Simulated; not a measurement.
Calculated with an electronic-structure code: ScBi, relaxation

Launch command:

```bash
dft run input.yaml --threads 1 --pin off --max-ram 2560MiB --backend cpu --events-out ev --progress --plain --runs-dir out
```

The input file (plane waves):

```yaml
crystal:
  lattice:
    - [0.0, 3.051562, 3.051562]
    - [3.051562, 0.0, 3.051562]
    - [3.051562, 3.051562, 0.0]
  atoms:
    - { symbol: Sc, position: [0.0, 0.0, 0.0] }
    - { symbol: Bi, position: [0.5, 0.5, 0.5] }
  symmetry: { tolerance: 0.0003 }
kpoints:
  mp_grid: { grid: [5, 5, 5], shift: [0, 0, 0] }
magnetization:
  spin_polarized: false
scf:
  occupations: { method: fermi_dirac }
  max_iter: 2
hamiltonian:
  pseudopotentials: { kind: paw }
  xc: pbe
basis:
  ecutwfc: 420
output:
  forces: true
  stress: true
  eigenvalues: true
relax:
  max_steps: 40
  cell: {}
```

Origin of the cell: a known structure type with other elements, at an estimated volume, so it need not be a known compound.

The smearing width isn't typed, so it takes its default of 0.1 eV.

Output (shortened):

```
SCF iter   1: F=—  HF=-14533.708198 eV  Δρ=1.62e-3  dr2=2.32e-3
SCF iter   2: F=—  HF=-14533.707959 eV  Δρ=4.89e-4  dr2=1.15e-4
Error: did not converge after 2 iterations: dr2 = 1.15e-4 (threshold 1.00e-7), under the density mixer `msr1`, which `scf.mixing.algorithm: auto` chose by the deck's other keys (type `scf.mixing.algorithm: msr1` to keep it); […]
```

**Question.** What is wrong with this input?

**Answer.** It holds too few SCF iterations: `scf.max_iter` typed as 2. No converged result was reached.

Time: 1.4 s of wall time on 1 CPU thread(s) of a shared host, from the program's own first density.
